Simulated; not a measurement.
TePd, DFT, PBE, all-electron LAPW, scalar-relativistic, run on 1 thread of Intel(R) Xeon(R) Platinum 8488C (Sapphire Rapids) on a shared host.

The structure comes from a relaxation in the same program, started in the zincblende type. Whether it is a known phase or the ground state wasn't checked. The listed cell was then made from it by scaling, straining or moving an atom.

Command: `dft run input.yaml --threads 1 --pin off --max-ram 2048MiB --backend cpu --events-out ev --progress --plain --runs-dir out`

```yaml
crystal:
  lattice:
    - [-0.0453809394, 3.002705488, 3.002705488]
    - [3.002705488, -0.0453809394, 3.002705488]
    - [3.002705488, 3.002705488, -0.0453809394]
  atoms:
    - { symbol: Pd, position: [0.0, 0.0, 0.0] }
    - { symbol: Te, position: [0.25, 0.25, 0.25] }
kpoints:
  mp_grid: { grid: [11, 11, 11] }
scf:
  occupations: { method: fermi_dirac, width: 0.08 }
hamiltonian:
  xc: pbe
  pseudopotentials: { kind: all_electron, lapw: { basis_error: 0.00025 } }
output:
  forces: true
  stress: true
  eigenvalues: true
```

**Question.** How large is the problem that the program sets up?

**Answer.** 146 irreducible k-points, 869 plane waves at Γ, 35 bands.

**Question.** Estimate the wall time.

**Answer.** 2.6 min of wall time for 9 SCF iterations. Times on shared machines scatter by tens of per cent.

**Question.** And the same cell and mesh by PAW with the default files, asked for forces, stress, eigenvalues, efg, on the same hardware?

**Answer.** 11 s.

**Question.** And the same cell and mesh by crystal-made all-electron datasets, asked for forces, stress, eigenvalues, efg, on the same hardware?

**Answer.** 26 s.
